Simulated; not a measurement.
Relaxed sheet of AsP (a trial structure of the honeycomb type):

```
P As
1.0
     3.42372    0.00000    0.00000
    -1.71186    2.96503    0.00000
     0.00000    0.00000   28.00000
P As
1 1
Direct
  0.33333 0.66667 0.52364
  0.66667 0.33333 0.47636
```

Theory: DFT PBE+D3(BJ), scalar-relativistic, plane waves, PAW. Plane waves to 420 eV, a k mesh through Γ of 9×9×1 on the computed 2-atom cell and Gaussian smearing (0.02 eV); no spin polarisation. No periodic images along c.

Atoms relax at each strain; stress is positive in compression. Unstrained: gap 1.77 eV, thickness 1.324 Å.

Problem. How does it respond to biaxial strain of -4, -2, +2, +4, +7 %?

Solution.
| strain (%) | ΔE (meV/cell) | σxx (N/m) | σyy (N/m) | gap | thickness (Å) |
| --- | --- | --- | --- | --- | --- |
| -4 | 84.0 | 3.62 | 3.62 | 1.18 eV | 1.359 |
| -2 | 20.1 | 1.65 | 1.65 | 1.55 eV | 1.341 |
| +2 | 18.2 | -1.38 | -1.38 | 1.90 eV | 1.307 |
| +4 | 69.6 | -2.52 | -2.52 | 1.75 eV | 1.291 |
| +7 | 199.4 | -3.88 | -3.88 | 1.33 eV | 1.270 |

An odd mesh misses points on the zone edge, so a gap read on it can be too wide.

Wall-clock times with 2 atoms in the input, where recorded: PBE+D3(BJ) cell relaxation, 11 s; PBE+D3(BJ) relaxation (5 runs), 18 to 28 s each. They ran on one thread (processor not recorded). Each time covers all that its run computed. The program was a development build.
